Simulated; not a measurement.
# linear Pt chain: how converged is the conductance?

Wanted: the settings that a converged conductance needs.

Main program and level: unnamed code; DFT PBE, plane waves, PAW; relaxation of a chain's period, in the first sound run; inputs show where later runs differ.

### 1. The starting structure

The cell holds 1 atom: 1 Pt. Its edges and angles: a = 7.500 Å, b = 7.500 Å, c = 2.530 Å, α = 90.0°, β = 90.0°, γ = 90.0°. Vacuum lies along a and b. The structure's axis is c.

### 2. Relaxation of atoms and period

Band widths follow the bond lengths, so the chain is relaxed first. The atoms and the third cell vector are free; the box across stays fixed as vacuum. Moments are seeded so that a magnetic state can form if it lies lower. A Fermi-Dirac smearing is set since the result may be a metal. The pressure printed is a third of the stress's trace over the whole box, vacuum included; only the stress along the axis is relaxed.

The input, input.yaml:

```yaml
crystal:
  lattice:
    - [7.5, 0.0, 0.0]
    - [0.0, 7.5, 0.0]
    - [0.0, 0.0, 2.5296]
  atoms:
    - { symbol: Pt, position: [0.5, 0.5, 0.0], spin: 0.6 }
magnetization:
  spin_polarized: true
kpoints:
  mp_grid: { grid: [1, 1, 32] }
scf:
  occupations: { method: fermi_dirac, width: 0.05 }
hamiltonian:
  xc: pbe
relax:
  cell: { fix: [a, b, alpha, beta, gamma] }
  max_steps: 60
```

Launch:

```
$ dft run input.yaml --threads 4 --pin off --max-ram 8192MiB --backend cpu --events-out ev --progress --plain --runs-dir out
```

Numbers of over 12 decimals in the logs are rounded to 6 here.

The program printed:

```text
Engine: dft, aarch64-unknown-linux-gnu
Pseudopotentials: kind: paw
Pseudopotential: Pt, paw, valence charge 18, recommended cutoff 420 eV (normal), Pt.paw
Functional definition: PBE
  parameter kappa = 0.804
  parameter beta = 0.066725
  exchange = pbe_x(kappa = kappa, mu = beta*pi^2/3)
  correlation = pbe_c(beta = beta)
Crystal: 1 atoms, lattice volume = 142.290 Å³
Basis set: ecut = 420 eV, 2777 PW (Γ), exchange–correlation on 108×108×36 points (8 copies of the dense FFT grid, shifted against one another)
Bands: 14, of which v1, the nominal top of the filled ones, is band 9 counted from 1 (8 counted from 0)
Symmetry: 16 space group operations
Space group: P4/mmm (ITA 123), of the structure as read, at distance tolerance 5.2e-5 Å
Magnetic group: BNS 123.339 (UNI 999), of the structure as read, at distance tolerance 5.2e-5 Å
k-points: 17 of 32
Non-local potential: Pt, projectors of the file, l = 0: 3, l = 1: 2, l = 2: 2, l = 3: 1
PAW form: soft (Blöchl's): semilocal exchange-correlation on the pseudo side does not see the compensation charge
PAW one-centre angular grid: Pt, 590 points (default); XC on 64 Gauss nodes
Initial density: superposition of atomic densities (neutral atoms: chi_scale 0, normalization atom)
Starting moments: Σ|m| = 0.6 μB on 1 of 1 site
Initial wavefunctions: pseudopotential atomic-orbital guess
Functional: x = pbe(κ = 0.804, μ = 0.219515), c = pbe(β = 0.066725)
iter 1 solved again at ethr=2.84e-3 eV; its pass at ethr=3.10e-3 eV (dr2=5.10e-1 eV) is discarded
SCF iter   1: F=—  HF=-12520.005917 eV  |F-HF|=—  |Δ(HF+E_count)|=         —  Δρ=1.17e-2 (↑1.13e-2 ↓1.17e-2)  dr2=5.11e-1  dr2_m=6.74e-3  M=0.564 μB ∫|m|=0.564 μB  β_m=0.30  ethr=2.84e-3  ⟨swp⟩=1.0  Hψ=3062  notcnv=0
Mixer restart at iter 1: flushing history
preconditioner: auto → LDOS  [metal: Δε(μ)=0.104 eV  Ē_g=7.377 eV  σ=0.050 eV  W_gap=0.46  n_scr=20 (ndim 8)  ℏωp=9.8 eV  f_vac=0.709  D(μ)=3.51/eV (n_scr^D=20)]
spin=Collinear: LDOS preconditioning applied to the charge; magnetization (m = ρ↑ − ρ↓) channel mixes plain (no charge-response kernel on spin).
SCF iter   2: F=—  HF=-12520.052017 eV  |F-HF|=—  |Δ(HF+E_count)|=   4.61e-2  Δρ=7.44e-3 (↑6.92e-3 ↓7.44e-3)  dr2=1.62e-1  dr2_m=4.71e-3  M=0.541 μB ∫|m|=0.542 μB  β_m=0.50  ethr=2.84e-3  ⟨swp⟩=2.1  Hψ=628  notcnv=0
SCF iter   3: F=—  HF=-12520.189926 eV  |F-HF|=—  |Δ(HF+E_count)|=         —  Δρ=5.05e-3 (↑4.55e-3 ↓5.05e-3)  dr2=8.17e-3  dr2_m=2.39e-2  M=0.285 μB ∫|m|=0.285 μB  β_m=0.50  ethr=9.01e-4  ⟨swp⟩=2.2  Hψ=970  notcnv=0
Mixer restart at iter 3: flushing history
SCF iter   4: F=—  HF=-12520.203514 eV  |F-HF|=—  |Δ(HF+E_count)|=   1.36e-2  Δρ=3.54e-3 (↑3.54e-3 ↓3.32e-3)  dr2=2.19e-3  dr2_m=1.35e-2  M=0.219 μB ∫|m|=0.219 μB  β_m=0.70  ethr=4.54e-5  ⟨swp⟩=2.8  Hψ=936  notcnv=0  defer=7
SCF iter   5: F=—  HF=-12520.213314 eV  |F-HF|=—  |Δ(HF+E_count)|=   9.80e-3  Δρ=1.09e-3 (↑6.78e-4 ↓1.09e-3)  dr2=6.82e-4  dr2_m=8.23e-4  M=0.088 μB ∫|m|=0.088 μB  β_m=0.75  ethr=1.22e-5  ⟨swp⟩=2.0  Hψ=943  notcnv=0  defer=8
SCF iter   6: F=—  HF=-12520.213350 eV  |F-HF|=—  |Δ(HF+E_count)|=   3.67e-5  Δρ=5.56e-4 (↑3.57e-4 ↓5.56e-4)  dr2=3.39e-5  dr2_m=2.53e-4  M=0.048 μB ∫|m|=0.048 μB  β_m=0.88  ethr=3.79e-6  ⟨swp⟩=2.1  Hψ=830  notcnv=0  defer=10
SCF iter   7: F=—  HF=-12520.213654 eV  |F-HF|=—  |Δ(HF+E_count)|=   3.04e-4  Δρ=1.55e-4 (↑1.05e-4 ↓1.55e-4)  dr2=1.95e-5  dr2_m=1.59e-5  M=0.012 μB ∫|m|=0.012 μB  β_m=0.87  ethr=1.89e-7  ⟨swp⟩=2.0  Hψ=865  notcnv=0  defer=10
SCF iter   8: F=—  HF=-12520.213621 eV  |F-HF|=—  |Δ(HF+E_count)|=   3.32e-5  Δρ=3.61e-5 (↑2.57e-5 ↓3.61e-5)  dr2=1.06e-6  dr2_m=8.58e-7  M=0.003 μB ∫|m|=0.003 μB  β_m=0.94  ethr=1.08e-7  ⟨swp⟩=2.0  Hψ=695  notcnv=0  defer=10
SCF iter   9: F=—  HF=-12520.213625 eV  |F-HF|=—  |Δ(HF+E_count)|=   4.54e-6  Δρ=1.50e-5 (↑7.51e-6 ↓1.50e-5)  dr2=1.43e-7  dr2_m=9.75e-8  M=0.001 μB ∫|m|=0.001 μB  β_m=0.91  ethr=5.86e-9  ⟨swp⟩=2.0  Hψ=752  notcnv=0  defer=10
SCF iter  10: F=—  HF=-12520.213626 eV  |F-HF|=—  |Δ(HF+E_count)|=   1.77e-7  Δρ=3.03e-6 (↑3.03e-6 ↓2.19e-6)  dr2=3.77e-9  dr2_m=6.88e-9  M=0.000 μB ∫|m|=0.000 μB  β_m=0.96  ethr=7.96e-10  ⟨swp⟩=2.1  Hψ=748  notcnv=0  defer=10
SCF iter  11: F=—  HF=-12520.213626 eV  |F-HF|=—  |Δ(HF+E_count)|=   1.21e-8  Δρ=4.00e-7 (↑4.00e-7 ↓3.68e-7)  dr2=2.04e-10  dr2_m=1.71e-10  M=0.000 μB ∫|m|=0.000 μB  β_m=0.98  ethr=2.10e-11  ⟨swp⟩=2.0  Hψ=788  notcnv=0  defer=10
SCF iter  12: F=-12520.213626 eV  HF=-12520.213626 eV  |F-HF|=1.82e-12  |Δ(HF+E_count)|=  2.13e-10  Δρ=9.66e-8 (↑5.88e-8 ↓9.66e-8)  dr2=7.40e-12  dr2_m=4.01e-12  M=-0.000 μB ∫|m|=0.000 μB  ethr=1.13e-12  ⟨swp⟩=1.0  Hψ=1378  notcnv=0
WARN: the starting moments were not kept: the SCF closed with an absolute magnetisation of 2.9e-6 μB, where they sum to 0.6 μB in size (1 site). That is at most 0.1 of that sum. Measured as dr2_m measures the in/out step, that magnetisation stands 3.3e-12 eV from none, at or under the dr2_threshold of 1.0e-7 eV: it is no larger than a step whose dr2_m would equal this threshold. The system may hold no moment; this SC [...]
SCF 1 converged in 12 iterations: F = -12520.213626 eV  dr2 = 7.40e-12
  greatest PAW one-centre occupation: 1.000 electrons in one spin orbital (limit 2), on the Pt atom at site 0 (counted from 0), in its partial waves of l = 0
relax step   1: F+E_penalty+E_count = -12520.21362560 eV  Δ(F+E_penalty+E_count) = +0.000e0 eV  max|allowed force component| = 0.000e0 eV/Å  Δτ_max = 0.0000 Å  P = -1.938 GPa  Ω = 142.290 Å³  fix = [a, b, alpha, beta, gamma]  reactions: a -0.103, b -0.103 GPa  (12 SCF iters, dr2 threshold 1.00e-7 eV, accepted)
Crystal: 1 atoms, lattice volume = 135.353 Å³
Basis set: ecut = 420 eV, 2625 PW (Γ), exchange–correlation on 108×108×36 points (8 copies of the dense FFT grid, shifted against one another)
Initial density: handed on by an earlier stage of this run
Starting moments: Σ|m| = 0.6 μB on 1 of 1 site; this step starts from the density that it was given
Initial wavefunctions: those handed on with the density
iter 1 solved again at ethr=2.70e-5 eV; its pass at ethr=3.10e-3 eV (dr2=4.86e-3 eV) is discarded
SCF iter   1: F=—  HF=-12520.399093 eV  |F-HF|=—  |Δ(HF+E_count)|=         —  Δρ=1.53e-3 (↑1.53e-3 ↓1.12e-3)  dr2=4.72e-3  dr2_m=1.10e-4  M=0.021 μB ∫|m|=0.021 μB  β_m=0.65  ethr=2.70e-5  ⟨swp⟩=1.6  Hψ=3393  notcnv=0
preconditioner: auto → LDOS  [metal: Δε(μ)=0.053 eV  Ē_g=7.984 eV  σ=0.050 eV  W_gap=0.24  n_scr=8 (ndim 8)  ℏωp=10.1 eV  f_vac=0.710  D(μ)=1.68/eV (n_scr^D=8)]
[...]
iter 6 did not close the SCF: its close was put off for a magnetic moment that had not settled (scf_convergence_deferred on its scf_iter line)
SCF iter   6: F=-12520.409228 eV  HF=-12520.409228 eV  |F-HF|=6.71e-9  |Δ(HF+E_count)|=   4.14e-8  Δρ=1.72e-6 (↑1.72e-6 ↓1.29e-6)  dr2=1.01e-9  dr2_m=2.30e-9  M=0.000 μB ∫|m|=0.000 μB  β_m=0.90  ethr=5.56e-10  ⟨swp⟩=2.1  Hψ=1588  notcnv=0
iter 7 did not close the SCF: its close was put off for a magnetic moment that had not settled (scf_convergence_deferred on its scf_iter line)
SCF iter   7: F=-12520.409228 eV  HF=-12520.409228 eV  |F-HF|=4.00e-11  |Δ(HF+E_count)|=   8.11e-9  Δρ=1.99e-7 (↑1.70e-7 ↓1.99e-7)  dr2=2.02e-11  dr2_m=2.90e-11  M=0.000 μB ∫|m|=0.000 μB  β_m=0.95  ethr=5.60e-12  ⟨swp⟩=1.0  Hψ=1411  notcnv=0
SCF iter   8: F=-12520.409228 eV  HF=-12520.409228 eV  |F-HF|=1.82e-12  |Δ(HF+E_count)|=  5.64e-11  Δρ=3.92e-8 (↑3.92e-8 ↓1.89e-8)  dr2=1.23e-12  dr2_m=6.59e-13  M=0.000 μB ∫|m|=0.000 μB  ethr=1.00e-12  ⟨swp⟩=1.0  Hψ=1108  notcnv=0
the starting moments were not kept: the SCF closed with an absolute magnetisation of 1.3e-6 μB, where they sum to 0.6 μB in size (1 site). That is at most 0.1 of that sum. Measured as dr2_m measures the in/out step, that magnetisation stands 7.5e-13 eV from none, at or under the dr2_threshold of 1.0e-7 eV: it is no larger than a step whose dr2_m would equal this threshold.
SCF 3 converged in 8 iterations: F = -12520.409228 eV  dr2 = 1.23e-12
relax step   3: F+E_penalty+E_count = -12520.40922775 eV  Δ(F+E_penalty+E_count) = -1.225e-2 eV  max|allowed force component| = 0.000e0 eV/Å  Δτ_max = 0.0000 Å  P = +0.614 GPa  Ω = 130.138 Å³  energy of the carried Pulay correction = +1.420e-3 eV  fix = [a, b, alpha, beta, gamma]  reactions: a -0.103, b -0.103 GPa  (8 SCF iters, dr2 threshold 1.00e-7 eV, accepted)
[...]
relax step   4: F+E_penalty+E_count = -12520.42194182 eV  Δ(F+E_penalty+E_count) = -1.271e-2 eV  max|allowed force component| = 0.000e0 eV/Å  Δτ_max = 0.0000 Å  P = -0.081 GPa  Ω = 132.273 Å³  energy of the carried Pulay correction = +1.169e-3 eV  fix = [a, b, alpha, beta, gamma]  reactions: a -0.104, b -0.104 GPa  (7 SCF iters, dr2 threshold 1.00e-7 eV, accepted)
Basis set: ecut = 420 eV, 2583 PW (Γ), exchange–correlation on 108×108×32 points (8 copies of the dense FFT grid, shifted against one another)
Initial wavefunctions: pseudopotential atomic-orbital guess (no wavefunctions were taken with the density)
iter 1 solved again at ethr=3.65e-7 eV; its pass at ethr=3.10e-3 eV (dr2=6.57e-5 eV) is discarded
SCF iter   1: F=—  HF=-12520.420652 eV  |F-HF|=—  |Δ(HF+E_count)|=         —  Δρ=7.94e-5 (↑7.94e-5 ↓7.94e-5)  dr2=6.37e-6  dr2_m=1.46e-11  M=-0.000 μB ∫|m|=0.000 μB  β_m=0.65  ethr=3.65e-7  ⟨swp⟩=3.2  Hψ=3826  notcnv=0
preconditioner: auto → LDOS  [metal: Δε(μ)=0.084 eV  Ē_g=8.251 eV  σ=0.050 eV  W_gap=0.37  n_scr=8 (ndim 8)  ℏωp=10.2 eV  f_vac=0.711  D(μ)=1.55/eV (n_scr^D=8)]
spin=Collinear: LDOS preconditioning applied to the charge; magnetization (m = ρ↑ − ρ↓) channel mixes plain (no charge-response kernel on spin).
SCF iter   2: F=—  HF=-12520.420658 eV  |F-HF|=—  |Δ(HF+E_count)|=   5.52e-6  Δρ=2.55e-5 (↑2.55e-5 ↓2.55e-5)  dr2=4.89e-7  dr2_m=4.20e-12  M=-0.000 μB ∫|m|=0.000 μB  β_m=0.57  ethr=3.54e-8  ⟨swp⟩=2.2  Hψ=775  notcnv=0
SCF iter   3: F=—  HF=-12520.420659 eV  |F-HF|=—  |Δ(HF+E_count)|=   6.06e-7  Δρ=6.45e-6 (↑6.45e-6 ↓6.43e-6)  dr2=4.01e-8  dr2_m=1.02e-12  M=-0.000 μB ∫|m|=0.000 μB  β_m=0.73  ethr=2.72e-9  ⟨swp⟩=2.3  Hψ=690  notcnv=0
SCF iter   4: F=—  HF=-12520.420659 eV  |F-HF|=—  |Δ(HF+E_count)|=   1.24e-7  Δρ=9.43e-7 (↑9.42e-7 ↓9.43e-7)  dr2=2.40e-9  dr2_m=1.16e-13  M=-0.000 μB ∫|m|=0.000 μB  β_m=0.69  ethr=2.23e-10  ⟨swp⟩=2.1  Hψ=660  notcnv=0
SCF iter   5: F=—  HF=-12520.420659 eV  |F-HF|=—  |Δ(HF+E_count)|=   5.65e-9  Δρ=2.45e-7 (↑2.38e-7 ↓2.45e-7)  dr2=1.65e-10  dr2_m=3.87e-14  M=-0.000 μB ∫|m|=0.000 μB  β_m=0.67  ethr=1.33e-11  ⟨swp⟩=2.6  Hψ=794  notcnv=0
SCF iter   6: F=—  HF=-12520.420659 eV  |F-HF|=—  |Δ(HF+E_count)|=   4.86e-8  Δρ=3.35e-8 (↑3.20e-8 ↓3.35e-8)  dr2=1.19e-12  dr2_m=6.96e-15  M=-0.000 μB ∫|m|=0.000 μB  β_m=0.72  ethr=1.00e-12  ⟨swp⟩=2.3  Hψ=752  notcnv=0
SCF iter   7: F=-12520.420659 eV  HF=-12520.420659 eV  |F-HF|=3.64e-12  |Δ(HF+E_count)|=  7.28e-12  Δρ=7.50e-9 (↑7.50e-9 ↓6.76e-9)  dr2=1.31e-13  dr2_m=6.14e-16  M=-0.000 μB ∫|m|=0.000 μB  ethr=1.00e-12  ⟨swp⟩=3.8  Hψ=1808  notcnv=0
the starting moments were not kept: the SCF closed with an absolute magnetisation of 4.0e-8 μB, where they sum to 0.6 μB in size (1 site). That is at most 0.1 of that sum. Measured as dr2_m measures the in/out step, that magnetisation stands 7.4e-16 eV from none, at or under the dr2_threshold of 1.0e-11 eV: it is no larger than a step whose dr2_m would equal this threshold.
SCF 5 converged in 7 iterations: F = -12520.420659 eV  dr2 = 1.31e-13
relax step   5: F+E_penalty+E_count = -12520.42065865 eV  Δ(F+E_penalty+E_count) = +1.283e-3 eV  max|allowed force component| = 0.000e0 eV/Å  Δτ_max = 0.0000 Å  P = -0.081 GPa  Ω = 132.273 Å³  fix = [a, b, alpha, beta, gamma]  reactions: a -0.102, b -0.102 GPa  stress off target by 3.75e-2 GPa on what of the cell is left free  SCF on the basis re-selected at this cell (its energy is not comparable with the rows above)  (7 SCF iters)
basis re-selected at this cell: Δ(F+E_penalty+E_count) = +1.283e-3 eV, ΔP = +0.001 GPa vs the last step (what re-selecting the basis moved, of the pressure what is left beyond the Pulay correction that the steps carried, after the strain that the cell walked since its last selection, with what the two solves' SCF thresholds leave and, on support functions, any second-order correction that the steps lacked; it is no measure of the basis error at this ecutwfc). The dense FFT grid was sized anew with the basis: this SCF ran on 54×54×16 points, the steps before it on 54×54×18, so part of this shift can come from that change (see relax.cell in the input reference). [rest of the remark cut]
SCF converged after 7 iterations
Magnetization: -0.0000 μB (9.0000 up, 9.0000 down)
Absolute magnetization: 0.0000 μB (∫|ρ↑−ρ↓|, with the PAW one-centre terms)
Spin contamination: 0.0000 ħ² per cell (⟨S²⟩ above its minimum at these occupations)
Per-site moments (μB) at R_I (Å): [(-2.909355896390198e-8, 0.970000)]
Free energy (F): -12520.420659 eV
Harris-Foulkes:  -12520.420659 eV  (|F-HF|=3.64e-12)
Internal energy: -12520.408357 eV  (E = F + TS)
E sigma→0 (E₀):  -12520.414508 eV
Entropy (-TS):   -0.012301 eV (-12.301 meV/atom)
Fermi energy:    -2.799117 eV
--- Per-component energies (eV) ---
  E_band       = -575.901414
  E_kinetic    = 636.562105
  E_local      = -5406.788341  (includes V_loc(G=0)·N_el)
  E_nonlocal   = 201.842073
  E_hartree    = 2291.274949
  E_xc         = -259.005856
  E_vxc        = -298.766165  (∫ρ·V_xc dr)
  E_paw        = -9455.307257  (= ΣΔE_a)
  E_vpaw       = -291.301165  (= ΣTr[D̂ρ^β])
  E_aug_tail   = 0.000199  (compensation charges beyond the density's cutoff)
  E_ewald      = -528.986229
  E_smearing   = -0.012301  (= −TS)
  E_closure    = 0.000000  (closes the sum)
  Σ components = -12520.420659   (vs F -12520.420659, Δ=0.00e0)
--- Forces (eV/Å), atoms counted from 1 ---
  atom   1  Pt     0.00000000     0.00000000     0.00000000
  max |Σ_I F_I| component: 1.77e-28 eV/Å
--- Stress (GPa, compression-positive) ---
       -0.102381       0.000000       0.000000
        0.000000      -0.102381       0.000000
        0.000000       0.000000      -0.037548
  P = ⅓ Tr σ = -0.0808 GPa (-0.808 kbar)
--- Relaxed structure (4 steps of the walk, 4 accepted, 1 SCFs on fresh bases) ---
  F+E_penalty+E_count = -12520.42065865 eV   max|allowed force component| = 0.000e0 eV/Å   (the final SCF, on the basis selected at the relaxed cell)
  cell:  # Å, volume = 132.2728 Å³
    - [7.5, 0.0, 0.0]
    - [0.0, 7.5, 0.0]
    - [0.0, 0.0, 2.351516]
  atoms:
    - { symbol: Pt, position: [0.5, 0.5, 0.0] }
```

Run time: 6.2 s. Hardware: 4 threads of Arm Neoverse V2, shared host; peak memory 0.4 GiB; 21 s of CPU time.

The steps of the relaxation:

| step | energy less that of the first step (eV) | largest force component (eV/Å) | pressure (GPa) | volume (Å³) |
| --- | --- | --- | --- | --- |
| 1 | 0.0000 | 0.0000 | -1.94 | 142.29 |
| 2 | -0.1833 | 0.0000 | -0.87 | 135.35 |
| 3 | -0.1956 | 0.0000 | 0.61 | 130.14 |
| 4 | -0.2083 | 0.0000 | -0.08 | 132.27 |
| 5* | -0.2070 | 0.0000 | -0.08 | 132.27 |

Relaxation steps marked * repeat the geometry before them on a plane-wave basis chosen anew for their cell, so energy and pressure can jump there.

| cell as run | before | after | change |
| --- | --- | --- | --- |
| c (Å) | 2.530 | 2.352 | -7.0 % |

The relaxed structure:

```xyz
1
Lattice="7.5000 0.0000 0.0000 0.0000 7.5000 0.0000 0.0000 0.0000 2.3515" Properties=species:S:1:pos:R:3
Pt    3.7500    3.7500    0.0000
```

This step gave:

| Item | Value |
| --- | --- |
| energy at zero smearing | -12520.4145 eV |
| cell length along the wire | 2.352 Å |

The cell's length comes to 2.352 Å with no moment.

(Continued in part 2 of 4.)

[Logs are printed without paths, hosts, clocks, repeated set-up lines and the standing remarks that a program may print on its own settings, such as how far it seeks lower states.]

[Hosts, paths, dates, database ids (printed as entryN), source tags and the programs' standing remarks are cut or masked in the printed files.]
